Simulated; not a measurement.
Two states of NiSb

```
Ni Sb
1.0
     2.76119    2.76119    0.00000
    -2.76119    2.76119    0.00000
     0.00000    0.00000    5.52238
Ni Sb
2 2
Direct
  0.00000 0.00000 0.00000
  0.50000 0.50000 0.50000
  0.00000 0.00000 0.50000
  0.50000 0.50000 0.00000
```

Method: r2SCAN; PAW, plane waves to 500 eV, 5×5×3 (shifted by 0.5, 0.5, 0.5 steps) mesh, gaussian occupations (width 0.0108 eV), atoms fixed.

State A: Ni1 up, Ni2 up (collinear spin). State B: no moments (collinear spin).

Question: Compare the two self-consistent states.

Answer: State A is lower by 9.1 meV an atom at zero smearing. So small a gap isn't resolved on this mesh where a state is a metal.

```
state  free energy (meV/atom)  largest moment in a small sphere (μB)  net moment (μB/cell)  gap on mesh (eV)  pressure (GPa)  largest force (eV/Å)
    A                     0.0                                   0.53                  1.04             metal           -11.4                  0.00
    B                     9.1                                   0.00                  0.03             metal           -12.1                  0.00
```

Origin: a known structure type with other elements, at an estimated volume, so it need not be a known compound. Caveats: the k mesh is coarse if the cell is a metal; atoms or cell far from equilibrium.

Time and hardware: of two timed runs behind this (inputs of 4 atoms), the shorter took 75 s of wall time and the longer 77 s, on one thread (processor not recorded). The program was a development build.
